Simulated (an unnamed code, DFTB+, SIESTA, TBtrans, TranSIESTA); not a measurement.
# C chain with one S atom in line: electron transport, part 3 of 6

Which level of theory is enough for the transmission of C chain with one S atom in line? The current runs along the third cell vector; the first and last atoms are layers of the leads.

SIESTA 5.4.2, TranSIESTA 5.4.2, TBtrans 5.4.2, the unnamed code and DFTB+ 25.1 with libNEGF; PBE, numerical atomic orbitals (DZP), PseudoDojo norm-conserving files converted to PSML; other levels are named step by step (the session's first sound run).

So far, transmission at the Fermi level: step 4 (T(E) at 0 V, case PBE, DZP) 1.79; step 5 (unnamed code, PBE, case plane waves) 1.82. Also open channels of the lead: step 4 2.00.

## 6. Self-consistent junction under bias, bias 0.3 V

This step: PBE, numerical atomic orbitals (DZP), PseudoDojo norm-conserving files converted to PSML; open system by non-equilibrium Green functions (TranSIESTA 5.4.2).

The lower lead's level is set to +0.15 eV and the upper one's to -0.15 eV. The run starts from the density of the voltage before, since a large jump in bias often fails to converge.

DEV.fdf reads:

```
SystemLabel DEV
NumberOfAtoms 17
NumberOfSpecies 2
%block ChemicalSpeciesLabel
  1 6 C
  2 16 S
%endblock ChemicalSpeciesLabel
LatticeConstant 1.0 Ang
%block LatticeVectors
  9.000000 0.000000 0.000000
  0.000000 9.000000 0.000000
  0.000000 0.000000 22.474600
%endblock LatticeVectors
AtomicCoordinatesFormat Ang
%block AtomicCoordinatesAndAtomicSpecies
  4.500000 4.500000 0.640000 1
  4.500000 4.500000 1.920000 1
  4.500000 4.500000 3.200000 1
  4.500000 4.500000 4.480000 1
  4.500000 4.500000 5.760000 1
  4.500000 4.500000 7.040000 1
  4.500000 4.500000 8.320000 1
  4.500000 4.500000 9.600000 1
  4.500000 4.500000 11.237300 2
  4.500000 4.500000 12.874600 1
  4.500000 4.500000 14.154600 1
  4.500000 4.500000 15.434600 1
  4.500000 4.500000 16.714600 1
  4.500000 4.500000 17.994600 1
  4.500000 4.500000 19.274600 1
  4.500000 4.500000 20.554600 1
  4.500000 4.500000 21.834600 1
%endblock AtomicCoordinatesAndAtomicSpecies
XC.Functional GGA
XC.Authors PBE
PAO.BasisSize DZP
PAO.EnergyShift 0.01 Ry
PAO.SplitNorm 0.15
Mesh.Cutoff 250 Ry
ElectronicTemperature 300 K
Spin non-polarized
MaxSCFIterations 120
SCF.MustConverge true
SCF.DM.Tolerance 0.002
SCF.H.Tolerance 0.03 eV
TS.SCF.DM.Tolerance 0.0001
TS.SCF.H.Tolerance 3.675e-04 Ry
SCF.Mixer.Method Pulay
SCF.Mixer.Weight 0.1
SCF.Mixer.History 4
WriteMullikenPop 1
%block kgrid.MonkhorstPack
  1 0 0 0.0
  0 1 0 0.0
  0 0 7 0.0
%endblock kgrid.MonkhorstPack
%block TS.Elecs
  Left
  Right
%endblock TS.Elecs
%block TS.Elec.Left
  HS ELEC.TSHS
  chemical-potential Left
  semi-inf-direction -A3
  electrode-position 1
  bulk true
  Eta 0.0001 eV
  Out-of-core true
  tbt.Out-of-core false
%endblock TS.Elec.Left
%block TS.Elec.Right
  HS ELEC.TSHS
  chemical-potential Right
  semi-inf-direction +A3
  electrode-position end -1
  bulk true
  Eta 0.0001 eV
  Out-of-core true
  tbt.Out-of-core false
%endblock TS.Elec.Right
%block TS.ChemPots
  Left
  Right
%endblock TS.ChemPots
%block TS.ChemPot.Left
  mu V/2
  contour.eq
    begin
      C-Left
      T-Left
    end
%endblock TS.ChemPot.Left
%block TS.Contour.C-Left
  part circle
  from -40.0 eV + V/2 to -10 kT + V/2
  points 25
  method g-legendre
%endblock TS.Contour.C-Left
%block TS.Contour.T-Left
  part tail
  from prev to inf
  points 10
  method g-fermi
%endblock TS.Contour.T-Left
%block TS.ChemPot.Right
  mu -V/2
  contour.eq
    begin
      C-Right
      T-Right
    end
%endblock TS.ChemPot.Right
%block TS.Contour.C-Right
  part circle
  from -40.0 eV - V/2 to -10 kT - V/2
  points 25
  method g-legendre
%endblock TS.Contour.C-Right
%block TS.Contour.T-Right
  part tail
  from prev to inf
  points 10
  method g-fermi
%endblock TS.Contour.T-Right
TS.Elecs.Neglect.Principal true
TS.Contours.Eq.Pole 2.5 eV
%block TS.Contours.nEq
  neq
%endblock TS.Contours.nEq
%block TS.Contour.nEq.neq
  part line
  from -|V|/2 - 5 kT to |V|/2 + 5 kT
  delta 0.02 eV
  method mid-rule
%endblock TS.Contour.nEq.neq
Diag.ParallelOverK true
SaveElectrostaticPotential true
DM.UseSaveDM true
SolutionMethod transiesta
TS.Voltage 0.3 eV
TS.SCF.dQ.Converge false
TS.Contours.nEq.Eta 0.005 eV
```

Run with:

```bash
$ OMP_NUM_THREADS=1 siesta DEV.fdf > dzp.scf0.3.out
```

The log of the run:

```text
[set-up: chosen lines alone; mixer, timer, moment and ruler lines and repeats of a warning are left out throughout]
                           *  WELCOME TO SIESTA  *
reinit: Reading from file DEV.fdf
reinit: System Label: DEV
# WARNING: This information might be incomplete!
siesta: System type = chain
initatomlists: Number of atoms, orbitals, and projectors:     17   221   146
redata: Spin configuration                          = none
redata: Mesh Cutoff                                 =   250.0000 Ry
redata: Max. number of SCF Iter                     =      120
Total number of electrons:    70.000000
siesta: k-grid: Number of k-points = 4
ts: Voltage                                         =    0.3000 Volts
ts: Electronic temperature                          =  300.000000 K
ts: Solution method                                 =    BTD
ts:           >> Electrodes <<
ts: >> Left
ts:   Semi-infinite direction for electrode         = negative wrt. E3
ts:   Chemical shift                                =    0.150000 eV
ts:   Electronic temperature                        =  300.000000 K
ts:   Bulk H, S in electrode region                 =    T
ts: >> Right
ts:   Semi-infinite direction for electrode         = positive wrt. E3
ts:   Chemical shift                                =   -0.150000 eV
ts:   Electronic temperature                        =  300.000000 K
ts:   Bulk H, S in electrode region                 =    T
ts:            >> Residual contour <<
ts:    Number of poles                              =   16
ts:    Number of poles                              =   16
ts:          >> Equilibrium contour <<
ts:         >> non-Equilibrium contour <<
 Left principal cell is perfect!
 Right principal cell is perfect!
Attempting to read DM, EDM from TSDE file... Succeeded...
                     *  WELCOME TO TRANSIESTA  *
InitMesh: MESH = 90 x 90 x 216 = 1749600
InitMesh: Mesh cutoff (required, used) =   250.000   255.285 Ry
[...]
transiesta: Charge distribution, target =     70.00000
Total charge                  [Q]  :     69.99705
Device                        [D]  :     20.27532
Left                          [E1] :    22.42620
Left                 / device [C1] :     1.62589
Right                         [E2] :    22.42620
Right                / device [C2] :     1.62589
Other                         [O]  :      1.61756
Excess charge                [dQ]  : -2.95062E-03
ts-q:         D        E1        C1        E2        C2         dQ
ts-q:    20.557    22.426     1.678    22.426     1.459  0.163E+00
[...]
iscf     Eharris(eV)        E_KS(eV)     FreeEng(eV)     dDmax    Ef(eV) dHmax(eV)
ts-scf:    1    -4110.090906    -4117.934405    -4117.934405  0.300608 -4.876561  6.892952
ts-q:    21.489    22.426    -6.009    22.426     1.670 -0.638E+01
ts-scf:    2    -3230.330846    -3822.483289    -3822.483289 15.704861 -4.876561 83.244452
ts-q:    21.289    22.426     1.694    22.426     1.681  0.113E+01
ts-scf:    3    -4208.083105    -4137.546163    -4137.546163 15.520019 -4.876561  8.204199
ts-q:    20.065    22.426     1.690    22.426     1.659 -0.117E+00
ts-scf:    4    -4110.683436    -4126.823220    -4126.823220  0.578611 -4.876561  5.557612
ts-q:    20.800    22.426     1.680    22.426     1.642  0.592E+00
ts-scf:    5    -4126.807184    -4128.603147    -4128.603147  0.323890 -4.876561  4.519692
ts-q:    20.390    22.426     1.659    22.426     1.606  0.124E+00
ts-scf:    6    -4117.811662    -4123.769964    -4123.769964  0.207486 -4.876561  3.070831
ts-q:    20.842    22.426     1.195    22.426     1.645  0.152E+00
ts-scf:    7    -4098.289451    -4113.897238    -4113.897238  0.732217 -4.876561  8.296237
ts-q:    20.321    22.426     1.657    22.426     1.586  0.334E-01
ts-scf:    8    -4127.168456    -4123.147316    -4123.147316  0.704234 -4.876561  1.719157
ts-q:    19.815    22.426     1.626    22.426     1.666 -0.423E+00
ts-scf:    9    -4117.196870    -4121.435494    -4121.435494  0.204734 -4.876561  6.775082
ts-q:    20.412    22.426     1.655    22.426     1.640  0.177E+00
ts-scf:   10    -4128.775437    -4126.088420    -4126.088420  0.207397 -4.876561  1.349524
ts-q:    20.312    22.426     1.638    22.426     1.616  0.359E-01
ts-scf:   11    -4121.048015    -4123.592899    -4123.592899  0.045400 -4.876561  0.728609
ts-q:    20.267    22.426     1.629    22.426     1.618 -0.165E-01
[... further lines left out ...]
ts-q:    20.280    22.426     1.628    22.426     1.623  0.394E-03
ts-scf:   20    -4123.256386    -4123.366355    -4123.366355  0.004825 -4.876561  0.031093
ts-q:    20.272    22.426     1.629    22.426     1.624 -0.553E-02
ts-scf:   21    -4123.473170    -4123.420394    -4123.420394  0.005100 -4.876561  0.121117
ts-q:    20.278    22.426     1.628    22.426     1.624 -0.530E-03
ts-scf:   22    -4123.382564    -4123.401410    -4123.401410  0.003369 -4.876561  0.028709
ts-q:    20.279    22.426     1.628    22.426     1.624  0.224E-03
ts-scf:   23    -4123.425711    -4123.413542    -4123.413542  0.000917 -4.876561  0.023125
ts-q:    20.280    22.426     1.628    22.426     1.624  0.173E-02
ts-scf:   24    -4123.457373    -4123.435383    -4123.435383  0.001134 -4.876561  0.009024
ts-q:    20.280    22.426     1.628    22.426     1.624  0.126E-02
ts-scf:   25    -4123.418553    -4123.426993    -4123.426993  0.000239 -4.876561  0.010462
ts-q:    20.280    22.426     1.628    22.426     1.624  0.129E-02
ts-scf:   26    -4123.446879    -4123.436937    -4123.436937  0.000567 -4.876561  0.010874
ts-q:    20.280    22.426     1.628    22.426     1.624  0.180E-02
ts-scf:   27    -4123.443742    -4123.440330    -4123.440330  0.000268 -4.876561  0.004404
ts-q:    20.281    22.426     1.628    22.426     1.624  0.283E-02
ts-scf:   28    -4123.432906    -4123.436554    -4123.436554  0.000894 -4.876561  0.013821
ts-q:    20.280    22.426     1.628    22.426     1.624  0.150E-02
ts-scf:   29    -4123.422524    -4123.429614    -4123.429614  0.000600 -4.876561  0.002651
ts-q:    20.280    22.426     1.628    22.426     1.624  0.151E-02
ts-scf:   30    -4123.440995    -4123.435304    -4123.435304  0.000215 -4.876561  0.004788
ts-q:    20.280    22.426     1.628    22.426     1.624  0.164E-02
ts-scf:   31    -4123.434066    -4123.434682    -4123.434682  0.000084 -4.876561  0.002525
SCF Convergence by DM+H criterion
max |DM_out - DM_in|         :     0.0000843375
max |H_out - H_in|      (eV) :     0.0025250361
     Q(TS) - Q(dev)          :     0.0016394703
SCF cycle converged after 31 iterations
[...]
siesta: E_KS(eV) =            -2893.7795
[...]
Max    3.999891    constrained
[...]
Max    3.999891    constrained
[...]
transiesta: Charge distribution, target =     70.00000
Total charge                  [Q]  :     70.00164
Device                        [D]  :     20.28014
Left                          [E1] :    22.42620
Left                 / device [C1] :     1.62770
Right                         [E2] :    22.42620
Right                / device [C2] :     1.62385
Other                         [O]  :      1.61756
Excess charge                [dQ]  :  1.63947E-03
[...]
siesta: Final energy (eV):
siesta:  Band Struct. =    -912.061819
siesta:       Kinetic =    1858.992293
siesta:       Hartree =    3654.404600
siesta:         Edftu =       0.000000
siesta:       Eso     =       0.000000
siesta:    Ext. field =       0.000000
siesta:         Exch. =    -916.979370
siesta:         Corr. =     -83.831245
siesta:     Bulk bias =       0.000000
siesta:   Exch.-corr. =   -1000.810615
siesta:  Ion-electron =   -9002.513815
siesta:       Ion-ion =    1596.147988
siesta:       Ekinion =       0.000000
siesta: D3 dispersion =       0.000000
siesta:         Total =   -2893.779548
ts:         E-dN  =       0.155890
ts:     Band Stru =    -312.457912
ts:       Kinetic =     567.587772
ts:      Ion-elec =   -8940.764428
ts:         Total =   -4123.434682
siesta:         Fermi =      -4.876561
siesta: Atomic forces (eV/Ang):
siesta:      1    0.000000   -0.000000    0.485223
siesta:      2   -0.000000    0.000000   -0.790780
siesta:      3    0.000000    0.000000    0.862210
siesta:      4   -0.000000    0.000000   -0.931394
siesta:      5   -0.000000    0.000000    1.040236
siesta:      6   -0.000000    0.000000   -0.912859
siesta:      7    0.000000    0.000000    1.076905
siesta:      8    0.000000   -0.000000   -0.793430
siesta:      9   -0.000000    0.000000    3.999891
siesta:     10   -0.000000   -0.000000   -2.881277
siesta:     11    0.000000    0.000000   -1.454361
siesta:     12    0.000000   -0.000000    1.367732
siesta:     13    0.000000   -0.000000   -0.969159
siesta:     14    0.000000   -0.000000    0.944403
siesta:     15   -0.000000    0.000000   -0.859404
siesta:     16   -0.000000   -0.000000    0.779350
siesta:     17   -0.000000    0.000000   -1.052231
siesta: ----------------------------------------
siesta:    Tot    0.000000    0.000000   -0.088946
[...]
WARNING: BASIS_ENTHALPY and BASIS_HARRIS_ENTHALPY files are deprecated. They will be removed in future releases.
[...]
Mulliken Atomic Populations:
Atom #   charge [q] valence [e]  Species
     1    -0.001032    4.001032  C
     2    -0.001673    4.001673  C
     3    -0.003432    4.003432  C
     4    -0.000931    4.000931  C
     5    -0.009538    4.009538  C
     6    -0.032219    4.032219  C
     7    -0.040837    4.040837  C
     8    -0.041764    4.041764  C
     9     0.217985    5.782015  S
    10    -0.000720    4.000720  C
    11    -0.040578    4.040578  C
    12    -0.032153    4.032153  C
    13    -0.007832    4.007832  C
    14    -0.000776    4.000776  C
    15    -0.003432    4.003432  C
    16    -0.001673    4.001673  C
    17    -0.001032    4.001032  C
--------------------
 Total    -0.001639
[...]
dhscf: Vacuum level (max, mean) =    0.047455   -0.163125 eV
[...]
InitMesh               1       0.051       0.051     0.05
[...]
Job completed
Job completed
```

This step gave:

```
excess charge of the open region : 0.00164 e
```

The potential energy less that at 0 V, bias 0.3 V oscillates, so the rows of the table below give means over windows of 1.35 Å about each position, cut where the curve ends. Its maxima inside the range that stand out by 2 % of the span (Å: eV): 8.6: 0.169, 10.0: 0.411, 11.3: 0.196, 13.2: -0.155, 14.6: -0.122, 17.7: -0.125. Its minima: 4.6: 0.130, 9.2: 0.123, 10.8: 0.129, 12.6: -0.250, 13.7: -0.177, 15.5: -0.144.

Electrostatic, mean over the points within 1.5 Å of the atoms' projections. The potential energy less that at 0 V, bias 0.3 V by z; means over each step:

z (Å), potential energy less that at 0 V, bias 0.3 V (eV) and a bar from the least value:
```
     0.68      0.146 #####################
     2.03      0.138 #####################
     3.38      0.133 ####################
     4.73      0.131 ####################
     6.08      0.138 #####################
     7.43      0.138 #####################
     8.78      0.148 #####################
    10.13      0.279 ##############################
    11.48      0.130 ####################
    12.83     -0.183 
    14.18     -0.146 ##
    15.53     -0.140 ###
    16.88     -0.129 ###
    18.23     -0.126 ####
    19.58     -0.133 ###
    20.93     -0.141 ###
    22.28     -0.148 ##
```

The open region is not held to a fixed charge; it ends 0.0016 electron over neutrality, which is small. The potential overshoots the leads' levels inside the junction.

## 7. Transmission and current under bias, case PBE, DZP, bias 0.3 V

This step: PBE, numerical atomic orbitals (DZP), PseudoDojo norm-conserving files converted to PSML; open system by non-equilibrium Green functions (TBtrans 5.4.2).

The transmission is formed anew from the Hamiltonian under bias, and the current is its integral weighted by the difference of the leads' Fermi functions.

TBT.fdf reads:

```
TS.Voltage 0.3 eV
%block TBT.k
  1 0 0 0.0
  0 1 0 0.0
  0 0 1 0.0
%endblock TBT.k
%block TBT.Contour.line
  from -2.0125 eV to 2.0125 eV
  delta 0.025 eV
  method mid-rule
%endblock TBT.Contour.line
TBT.T.Bulk true
TBT.DOS.Gf true
TBT.T.Eig 3
TBT.Elecs.Eta 0.0001 eV
TBT.DOS.A true
TBT.Current.Orb true
%include DEV.fdf
```

Run with:

```bash
$ OMP_NUM_THREADS=1 tbtrans TBT.fdf > dzp.tbt0.3.out
```

The log of the run:

```text
[set-up: chosen lines alone; mixer, timer, moment and ruler lines and repeats of a warning are left out throughout]
                           *  WELCOME TO TBtrans  *
reinit: Reading from file TBT.fdf
reinit: System Label: DEV
tbt: Number of transport k-points = 1
tbt: Electronic temperature (reference)             =  300.0000 K
tbt: Voltage                                        =    0.3000 Volts
tbt:           >> Electrodes <<
tbt: >> Left
tbt:   Chemical shift                               =    0.150000 eV
tbt:   Electronic temperature                       =  300.000000 K
tbt:   Electrode self-energy imaginary Eta          =  0.1000E-03 eV
tbt: >> Right
tbt:   Chemical shift                               =   -0.150000 eV
tbt:   Electronic temperature                       =  300.000000 K
tbt:   Electrode self-energy imaginary Eta          =  0.1000E-03 eV
ts:              >> TBtrans contour <<
 Left principal cell is perfect!
 Right principal cell is perfect!
Region (5): [A]-device
  [ 7 -- 11 ]
  [ 1 -- 6 ]
  [ 7 -- 10 ]
  [ 12 -- 17 ]
  [ 8 -- 11 ]
Region (2): [TRI] device region
tbt: Estimated file size of DEV.TBT.nc: 2.637 MB
[...]
Currents (ensure entire Fermi function window):
Left -> Right, V [V] / I [A]: 0.300000     V / 0.208654E-04 A
Left -> Right, V [V] / P [W]: 0.300000     V / -.313918E-05 W
```

Numbers from this step:

```
transmission at the Fermi level : 1.795
current                         : 4.17e-5 A, both spins
```

One spin; bias 0.3 V. Transmission against energy, zero at the mean Fermi level:

```csv
energy (eV),transmission
-2.000,1.94
-1.900,1.93
-1.800,1.93
-1.700,1.92
-1.600,1.91
-1.500,1.91
-1.400,1.90
-1.300,1.90
-1.200,1.89
-1.100,1.88
-1.000,1.87
-0.900,1.87
-0.800,1.86
-0.700,1.85
-0.600,1.84
-0.500,1.84
-0.400,1.83
-0.300,1.82
-0.200,1.81
-0.100,1.80
0.000,1.80
0.100,1.79
0.200,1.78
0.300,1.77
0.400,1.76
0.500,1.75
0.600,1.74
0.700,1.74
0.800,1.73
0.900,1.72
1.000,1.71
1.100,1.70
1.200,1.69
1.300,1.68
1.400,1.68
1.500,1.67
1.600,1.66
1.700,1.65
1.800,1.64
1.900,1.63
2.000,1.62
```

The current is 41.7 μA for both spins, so I/V is 1.80 G0. TBtrans prints one spin, half of that. It rests on the potential of the step before, which overshoots the leads' levels, so it shares that doubt. By hand: Landauer's sum over the window from -0.15 to 0.15 eV: T at five even points is 1.81, 1.80, 1.80, 1.79, 1.78, Simpson's rule gives a mean of 1.80, and I ≈ 77.48 µS × 1.80 × 0.3 V = 41.7 μA, with sharp Fermi edges.

## 8. Self-consistent junction under bias, bias 0.6 V

This step: PBE, numerical atomic orbitals (DZP), PseudoDojo norm-conserving files converted to PSML; open system by non-equilibrium Green functions (TranSIESTA 5.4.2).

The bias moves on to 0.6 V from the last converged density.

Edit DEV.fdf of step 6 so:

```diff
@@ -139,3 +139,3 @@
 SolutionMethod transiesta
-TS.Voltage 0.3 eV
+TS.Voltage 0.6 eV
 TS.SCF.dQ.Converge false
```

Run with:

```bash
$ OMP_NUM_THREADS=1 siesta DEV.fdf > dzp.scf0.6.out
```

The log of the run:

```text
[...]
initatomlists: Number of atoms, orbitals, and projectors:     17   221   146
siesta: k-grid: Number of k-points = 4
ts: Voltage                                         =    0.6000 Volts
Attempting to read DM, EDM from TSDE file... Succeeded...
InitMesh: MESH = 90 x 90 x 216 = 1749600
[...]
iscf     Eharris(eV)        E_KS(eV)     FreeEng(eV)     dDmax    Ef(eV) dHmax(eV)
[...]
ts-scf:   57    -4123.266409    -4123.302081    -4123.302081  0.001736 -4.876561  0.005772
ts-q:    20.287    22.426     1.625    22.426     1.624  0.641E-02
[...]
ts-q:    20.288    22.426     1.625    22.426     1.624  0.640E-02
ts-scf:   60    -4123.303501    -4123.304446    -4123.304446  0.000068 -4.876561  0.002008
[...]
SCF Convergence by DM+H criterion
max |DM_out - DM_in|         :     0.0000675826
max |H_out - H_in|      (eV) :     0.0020076657
     Q(TS) - Q(dev)          :     0.0064025282
SCF cycle converged after 60 iterations
Total charge                  [Q]  :     70.00640
Excess charge                [dQ]  :  6.40253E-03
siesta:         Total =   -2893.649313
siesta:         Fermi =      -4.876561
dhscf: Vacuum level (max, mean) =    0.197430   -0.150637 eV
Job completed
```

Electrostatic, mean over the points within 1.5 Å of the atoms' projections. Potential energy less that at 0 V, bias 0.6 V against z:

```csv
z (Å),"potential energy less that at 0 V, bias 0.6 V (eV)"
0.0,0.300
0.5,0.293
1.0,0.286
1.5,0.280
2.0,0.274
2.5,0.268
3.0,0.263
3.5,0.259
4.0,0.256
4.5,0.254
5.0,0.254
5.5,0.258
6.0,0.267
6.5,0.280
7.0,0.291
7.5,0.280
8.0,0.247
8.5,0.262
9.0,0.217
9.5,0.280
10.0,0.572
10.5,0.300
11.0,0.262
11.5,0.323
12.0,0.151
12.5,-0.131
13.0,-0.200
13.5,-0.223
14.0,-0.209
14.5,-0.223
15.0,-0.288
15.5,-0.296
16.0,-0.270
16.5,-0.252
17.0,-0.244
17.5,-0.242
18.0,-0.243
18.5,-0.248
19.0,-0.253
19.5,-0.260
20.0,-0.267
20.5,-0.274
21.0,-0.282
21.5,-0.289
22.0,-0.296
```

The open region is not held to a fixed charge; it ends 0.0064 electron over neutrality, which is small. The potential overshoots the leads' levels inside the junction.

[end of part 3 of 6]

[Logs are printed without paths, hosts, clocks, repeated set-up lines and the standing remarks that a program may print on its own settings, such as how far it seeks lower states.]

[Hosts, paths, dates, database ids (printed as entryN), source tags and the programs' standing remarks are cut or masked in the printed files.]

[The hand estimate by Mott's formula is printed only where it lies within 25 % of the full integral.]
